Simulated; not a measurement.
Theory: DFT PBE, scalar-relativistic, plane waves, PAW. Cutoff 420 eV, Γ-centred meshes of about 0.25 Å⁻¹ or finer for metals and 0.3 Å⁻¹ for insulators (2π included), Gaussian smearing. No spin polarisation.

These are static total energies at zero pressure.

Compare these two cells of KAgBi2As3, each relaxed at this level.

A.

```cif
data_structure
_symmetry_space_group_name_H-M 'P-6m2'
_symmetry_Int_Tables_number 187
_cell_length_a 4.3614
_cell_length_b 4.3614
_cell_length_c 13.7552
_cell_angle_alpha 90.000
_cell_angle_beta 90.000
_cell_angle_gamma 120.000
_cell_volume 226.60
loop_
_atom_site_label
_atom_site_type_symbol
_atom_site_symmetry_multiplicity
_atom_site_Wyckoff_symbol
_atom_site_fract_x
_atom_site_fract_y
_atom_site_fract_z
_atom_site_occupancy
K1 K 1 f 0.66667 0.33333 0.50000 1
Ag1 Ag 1 c 0.33333 0.66667 0.00000 1
Bi1 Bi 2 i 0.66667 0.33333 0.78129 1
As1 As 2 h 0.33333 0.66667 0.32099 1
As2 As 1 e 0.66667 0.33333 0.00000 1
```

B.

```cif
data_structure
_symmetry_space_group_name_H-M 'R3m:H'
_symmetry_Int_Tables_number 160
_cell_length_a 4.2987
_cell_length_b 4.2987
_cell_length_c 37.8656
_cell_angle_alpha 90.000
_cell_angle_beta 90.000
_cell_angle_gamma 120.000
_cell_volume 605.97
loop_
_atom_site_label
_atom_site_type_symbol
_atom_site_symmetry_multiplicity
_atom_site_Wyckoff_symbol
_atom_site_fract_x
_atom_site_fract_y
_atom_site_fract_z
_atom_site_occupancy
K1 K 3 a 0.66667 0.33333 0.18329 1
Ag1 Ag 3 a 0.00000 0.00000 0.10721 1
Bi1 Bi 3 a 0.66667 0.33333 0.04924 1
Bi2 Bi 3 a 0.00000 0.00000 0.28478 1
As1 As 3 a 0.00000 0.00000 0.00940 1
As2 As 3 a 0.33333 0.66667 0.24662 1
As3 As 3 a 0.33333 0.66667 0.11946 1
```

Problem. Which would you expect to be lower, and how large is the difference?

Solution. B is lower, by 73 meV/atom. A has space group P-6m2 (No. 187), 32.4 Å³/atom and no gap on its mesh; B has space group R3m (No. 160), 28.9 Å³/atom and no gap. Counting As atoms around Ag, Bi and K (those within 1.25 times the shortest such distance or 1.15 times the sum of covalent radii, 1.27 where that leaves under three; a plus sign parts nearer from farther groups; a slash parts the counts of unlike sites), A has K 6, Ag 3, Bi 4 and B has K 6, Ag 3, Bi 3/3+3. The denser one is the lower, and pressure would at first widen the difference. In A, K is surrounded by 6 As at 3.52 Å, 2 Bi at 3.87 Å and 6 K at 4.36 Å; Ag has 3 As at 2.52 Å; around Bi lie 4 As at 2.88–3.01 Å and 1 K at 3.87 Å; As on a site of symmetry 3m has 3 Bi at 2.88 Å and 3 K at 3.52 Å; 1 more site not described. In B, around K lie 6 As at 3.45–3.46 Å and 3 Ag at 3.80 Å; around Ag lie 3 As at 2.52 Å, 3 Bi at 3.31 Å, 1 As at 3.70 Å and 3 K at 3.80 Å; Bi on its first site has 3 As at 2.90 Å, 3 Ag at 3.31 Å and 3 As at 3.64 Å; As on its first site has 3 Bi at 2.90 Å, 3 Bi at 3.31 Å and 1 Ag at 3.70 Å; 3 more sites not described. Both come from trial cells of a structure search.

Spin–orbit coupling, which can matter for Bi, is left out. Cells relaxed within their symmetry can be saddle points.

Of two of the runs behind this (PBE cell relaxation; inputs of 7 atoms), the shorter took 3.5 min of wall time and the longer 7.4 min, on 1 to 4 threads of Arm Neoverse V2. Launch command of the longer: `dft run input.yaml --threads 1 --pin off --max-ram 2560MiB --backend cpu --events-out ev --progress --plain --runs-dir out`. The hosts were shared with other jobs. The program was a development build.
